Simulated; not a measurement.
input.yaml:

```yaml
crystal:
  lattice:
    - [3.6601001118, 0.0, 0.0]
    - [-1.8300500559, 3.1697396772, 0.0]
    - [0.0, 0.0, 3.5119851837]
  atoms:
    - { symbol: Zr, position: [0.0, 0.0, 0.0] }
    - { symbol: As, position: [0.6666666667, 0.3333333333, 0.5] }
basis:
  ecutwfc: 420
  ecutrho_ratio: 4
kpoints:
  mp_grid: { grid: [10, 10, 10] }
hamiltonian:
  xc: pbe
scf:
  occupations: { method: gaussian, width: 0.05 }
output:
  forces: true
  stress: true
  eigenvalues: true
relax:
  f_tol: 0.01
  max_steps: 40
  cell: { stress_tol: 0.1, fix: [volume] }
```

Launched as:
```sh
dft run input.yaml --threads 2 --pin off --max-ram 2662MiB --backend cpu --events-out ev --progress --plain --runs-dir out
```

This is a trial structure; measured cells of the compound in the Crystallography Open Database are in space group P63/mmc.

About how long does the run take on 2 threads of Arm Neoverse V2 (shared host), and how much memory does it need?

About 12 s, with a peak of 0.39 GiB.

What the program printed, in part:

```
Pseudopotentials: kind: paw
Pseudopotential: Zr, paw, valence charge 12, recommended cutoff 420 eV (normal), Zr.paw
Pseudopotential: As, paw, valence charge 15, recommended cutoff 420 eV (normal), As.paw
Crystal: 2 atoms, lattice volume = 40.745 Å³
Basis set: ecut = 420 eV, 791 PW (Γ), exchange–correlation on 50×50×48 points (8 copies of the dense FFT grid, shifted against one another)
Bands: 18, of which v1, the nominal top of the filled ones, is band 14 counted from 1 (13 counted from 0)
Symmetry: 12 space group operations
Space group: P-6m2 (ITA 187), of the structure as read, at distance tolerance 3.4e-5 Å
k-points: 84 of 1000 (time reversal used)
Initial density: superposition of atomic densities (neutral atoms: chi_scale 0, normalization atom), corrected by the library's trained network
Initial wavefunctions: pseudopotential atomic-orbital guess
Functional: x = pbe(κ = 0.804, μ = 0.21951), c = pbe(β = 0.06672)
```

```
SCF iter   1: F=—  HF=-9041.976905 eV  |F-HF|=—  |Δ(HF+E_count)|=         —  Δρ=6.18e-3  dr2=2.01e-2  ethr=1.77e-3  ⟨swp⟩=5.5  Hψ=6375  notcnv=0
SCF iter   2: F=—  HF=-9041.975209 eV  |F-HF|=—  |Δ(HF+E_count)|=   1.70e-3  Δρ=3.98e-3  dr2=9.85e-3  ethr=7.45e-5  ⟨swp⟩=1.3  Hψ=2207  notcnv=0
SCF iter   3: F=—  HF=-9041.973922 eV  |F-HF|=—  |Δ(HF+E_count)|=   1.29e-3  Δρ=8.33e-4  dr2=4.20e-4  ethr=3.65e-5  ⟨swp⟩=3.0  Hψ=2580  notcnv=0
SCF iter   4: F=—  HF=-9041.973572 eV  |F-HF|=—  |Δ(HF+E_count)|=   3.50e-4  Δρ=3.60e-4  dr2=2.38e-5  ethr=1.56e-6  ⟨swp⟩=2.0  Hψ=2522  notcnv=0
SCF iter   5: F=—  HF=-9041.973592 eV  |F-HF|=—  |Δ(HF+E_count)|=   2.02e-5  Δρ=6.75e-5  dr2=1.80e-6  ethr=8.82e-8  ⟨swp⟩=2.0  Hψ=2540  notcnv=0
SCF iter   6: F=-9041.973592 eV  HF=-9041.973592 eV  |F-HF|=8.10e-8  |Δ(HF+E_count)|=   4.30e-7  Δρ=1.49e-5  dr2=5.59e-8  ethr=3.70e-10  ⟨swp⟩=4.0  Hψ=6827  notcnv=0
SCF 1 converged in 6 iterations: F = -9041.973592 eV  dr2 = 5.59e-8
relax step   1: F+E_penalty+E_count = -9041.97359161 eV  Δ(F+E_penalty+E_count) = +0.000e0 eV  max|allowed force component| = 9.252e-18 eV/Å  Δτ_max = 0.0000 Å  P = +2.454 GPa  Ω = 40.745 Å³  fix = [volume]  reactions: volume +2.454 GPa  (6 SCF iters, dr2 threshold 1.00e-7 eV, accepted)
SCF iter   1: F=—  HF=-9041.973585 eV  |F-HF|=—  |Δ(HF+E_count)|=         —  Δρ=1.21e-3  dr2=1.09e-3  ethr=3.82e-6  ⟨swp⟩=1.7  Hψ=8376  notcnv=0
SCF iter   2: F=—  HF=-9041.973249 eV  |F-HF|=—  |Δ(HF+E_count)|=   3.36e-4  Δρ=2.82e-4  dr2=2.91e-5  ethr=3.82e-6  ⟨swp⟩=2.0  Hψ=1871  notcnv=0
...
SCF 2 converged in 6 iterations: F = -9041.973259 eV  dr2 = 1.12e-10
SCF 3 converged in 6 iterations: F = -9041.973921 eV  dr2 = 4.18e-11
...
SCF iter   5: F=-9041.973921 eV  HF=-9041.973921 eV  |F-HF|=3.64e-12  |Δ(HF+E_count)|=  3.64e-12  Δρ=2.32e-8  dr2=4.72e-14  ethr=1.00e-12  ⟨swp⟩=1.0  Hψ=1512  notcnv=0
SCF iter   6: F=-9041.973921 eV  HF=-9041.973921 eV  |F-HF|=1.82e-12  |Δ(HF+E_count)|=    0.00e0  Δρ=6.79e-9  dr2=5.06e-15  ethr=1.00e-12  ⟨swp⟩=1.0  Hψ=1512  notcnv=0
SCF iter   7: F=-9041.973921 eV  HF=-9041.973921 eV  |F-HF|=0.00e0  |Δ(HF+E_count)|=    0.00e0  Δρ=1.28e-9  dr2=2.61e-16  ethr=1.00e-12  ⟨swp⟩=1.1  Hψ=3373  notcnv=0
SCF 4 converged in 7 iterations: F = -9041.973921 eV  dr2 = 2.61e-16
```

```
SCF converged after 7 iterations
Free energy (F): -9041.973921 eV
E sigma→0 (E₀):  -9041.971963 eV
Entropy (-TS):   -0.003915 eV (-1.957 meV/atom)
Fermi energy:    13.491578 eV
--- Forces (eV/Å), atoms counted from 1 ---
  atom   1  Zr     0.00000000     0.00000000     0.00000000
  atom   2  As     0.00000000     0.00000000     0.00000000
--- Stress (GPa, compression-positive) ---
        2.328312       0.000000       0.000000
        0.000000       2.328312       0.000000
        0.000000       0.000000       2.286956
  P = ⅓ Tr σ = 2.3145 GPa (23.145 kbar)
--- Band table (eV; the first three rows and the last of 84) ---
  k-point 0: bands = ["-35.3673", "-21.3241", "-21.3241", "-21.3197", "-21.3052", "-21.3052", "-13.3535", "-13.3535", "-13.2666", "1.4591", "11.9336", "11.9336", "12.0260", "13.6434", "16.0903", "16.0903", "17.3364", "18.1174"]
  k-point 1: bands = ["-35.3658", "-21.3245", "-21.3245", "-21.3191", "-21.3051", "-21.3051", "-13.3511", "-13.3511", "-13.2934", "1.5805", "11.4990", "12.0061", "12.0061", "13.8804", "15.6564", "15.6564", "17.6161", "18.4211"]
  k-point 2: bands = ["-35.3617", "-21.3254", "-21.3254", "-21.3173", "-21.3048", "-21.3048", "-13.3628", "-13.3449", "-13.3449", "1.9230", "10.3586", "12.2055", "12.2055", "14.5087", "14.9364", "14.9364", "18.1939", "18.5194"]
  k-point 83: bands = ["-35.3305", "-21.3309", "-21.3248", "-21.3101", "-21.3037", "-21.3009", "-13.5151", "-13.4580", "-13.4554", "3.4658", "9.1976", "9.6232", "11.7007", "13.8011", "16.9839", "17.4289", "18.1935", "18.7301"]
--- Relaxed structure (3 steps of the walk, 2 accepted, 1 SCFs on fresh bases) ---
  F+E_penalty+E_count = -9041.97392066 eV   max|allowed force component| = 3.701e-17 eV/Å   (the final SCF, on the basis selected at the relaxed cell)
  cell:  # Å, volume = 40.7445 Å³
    - [3.65344, 0.0, 0.00000]
    - [-1.82672, 3.16397, 0.00000]
    - [0.00000, 0.0, 3.52480]
  atoms:
    - { symbol: Zr, position: [0.00000, 0.00000, 0.00000] }
    - { symbol: As, position: [0.66667, 0.33333, 0.5] }
```

In short (PBE): energy lowered by 0.2 meV/atom, pressure 2.3 GPa, gap on the mesh zero (metallic).

Total energies depend on the potentials used, so only differences within one code and one set of settings carry meaning.

The cell is a metal with an odd number of electrons, and spin polarisation wasn't tried.
